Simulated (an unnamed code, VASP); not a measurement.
NiO2 in VASP and in the unnamed code

```xyz
3
Lattice="3.5320 0.0000 0.0000 0.0000 3.5320 0.0000 0.0000 0.0000 4.2217" Properties=species:S:1:pos:R:3 pbc="T T T"
Ni    0.0000    0.0000    0.0000
O     1.7660    0.0000    0.0000
O     0.0000    1.7660    0.0000
```

Change from the starting cell: ordered vacancies on the anion sites of rhenium trioxide (P4/mmm, No. 123).

Alike in both runs: functional PBE; k mesh 14 × 14 × 12; occupations gaussian, width 0.1 eV; collinear spin.

The unnamed code relaxed the structure, and its values are those at the end. VASP's run is a single point on that final structure, the one shown.

|  | VASP | unnamed code |
| --- | --- | --- |
| version | VASP 6.6.1 | unnamed code |
| potentials or method | VASP PAW PBE potentials, release 64 (Ni, O) | scalar-relativistic, plane waves, PAW |
| plane-wave cutoff (eV) | 520 | 420 |
| valence electrons in the cell | 22 | 30 |

```csv
,VASP,unnamed code,unnamed code less VASP
gap on the k mesh at the Fermi level (eV),none,none,-
pressure (GPa),0.5,0.0,-0.46
net moment per atom (μB),0.79,0.79,-0.004
size of the moment on the site where the two differ most (μB),0.93,0.96,+0.033
```

Site moments also hang on the region over which each program counts them. A gap of «none» marks a metal or a gap that the smearing closes. The two sets of potentials don't hold the same shells in valence.

Caveats: a cell with one magnetic atom can't hold antiferromagnetic order, which such compounds often take; semilocal functionals often make such compounds metallic where correlation or magnetic order opens a gap, which also shifts bond lengths.

Run times:

|  | VASP | unnamed code |
| --- | --- | --- |
| wall time | not given | 9.2 min |
| run on | 1 core | 1 thread |
| processor | Intel Xeon Platinum 8488C (Sapphire Rapids) | Intel Xeon Platinum 8375C (Ice Lake) |
| launch command | `mpirun -np 1 vasp_std > vasp.out` | `dft run input.yaml --threads 1 --pin off --max-ram 2048MiB --backend cpu --events-out ev --progress --plain --runs-dir out` |

Each time is that of a single run on a host shared with other jobs, which can slow it. The unnamed code's time covers its whole relaxation, of 20 steps. The unnamed code was a development build.
